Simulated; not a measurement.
An ordered 4-atom cell of LuAlN2 on the rocksalt lattice (P4/mmm), relaxed with r2SCAN. Space group P4/mmm (No. 123), tetragonal; a = 3.171 Å, c = 4.478 Å in the conventional setting, 11.26 Å³ an atom. Around Al lie 6 N at 2.24 Å; around N lie 2 Al at 2.24 Å and 4 Lu at 2.24 Å; around Lu lie 6 N at 2.24 Å; around N lie 2 Lu at 2.24 Å and 4 Al at 2.24 Å.

The axes x, y and z are those of this cell:
```
CELL_PARAMETERS angstrom
3.17091 0.00000 0.00000
0.00000 3.17091 0.00000
0.00000 0.00000 4.47829
ATOMIC_POSITIONS crystal
Al 0.00000 0.00000 0.00000
N 0.00000 0.00000 0.50000
Lu 0.50000 0.50000 0.50000
N 0.50000 0.50000 0.00000
```

Unstrained: The PBE gap is direct at Γ: 0.545 eV. r2SCAN gives a direct gap of 0.953 eV at Γ. HSE06 gives a direct gap of 1.772 eV at Γ. Meshes: PBE 8×8×6, r2SCAN 8×8×6, HSE06 6×6×4. Strains are changes of length per length, and xy shears are angles. After each strain the atoms were relaxed again with r2SCAN within the symmetry that the strain leaves, so tilts or polar shifts that break it weren't tested; points keep the names that they have in the unstrained zone. Simulation only: spin-unpolarised, and no claim that this is the phase found in nature.

Task: Estimate what epitaxial -1.8 % in the xy plane, free normal strain +1.07 % does to the gap.

Result: PBE: the gap goes from 0.545 to 0.348 eV (-0.197 eV); with r2SCAN the top three valence levels at Γ, grouped 2+1 from the top over 163 meV, become 2+1 over 386 meV. r2SCAN: the gap goes from 0.953 to 0.748 eV (-0.205 eV). The r2SCAN energy rises by 10.7 meV an atom.

Task: Apply xy shear, engineering strain (angle) +0.36 %. How far does the gap move, against the unstrained cell?

Result: PBE: the gap goes from 0.545 to 0.533 eV (-0.012 eV); with r2SCAN the top three valence levels at Γ, grouped 2+1 from the top over 163 meV, become 1+1+1 over 175 meV. r2SCAN: the gap goes from 0.953 to 0.942 eV (-0.011 eV). The r2SCAN energy rises by 0.1 meV an atom.

The runs are scalar-relativistic, without spin-orbit coupling.

The meshes of the hybrids are coarse, so their gaps aren't converged to the digits shown.

The splittings at Γ are without spin-orbit coupling, which regroups them where it is of like size or larger.

Wall times with 4 atoms in the input: PBE single point (2 runs), 1.6 to 2.6 s each on 4 threads; PBE band structure, 2.9 s on 2 threads; r2SCAN single point (3 runs), 3.6 to 5.7 s each on 2 to 4 threads; PBE relaxation, 6.5 s on 2 threads; r2SCAN relaxation, 16 s on 2 threads; HSE06 single point, 71 s on 2 threads. They ran on Arm Neoverse V2 (where recorded). Launch command of the longest: `dft run input.yaml --threads 2 --pin off --max-ram 2211MiB --backend cpu --events-out ev --progress --plain --runs-dir out`. Each time covers all that its run computed. Some hosts were shared with other jobs. The program was a development build.
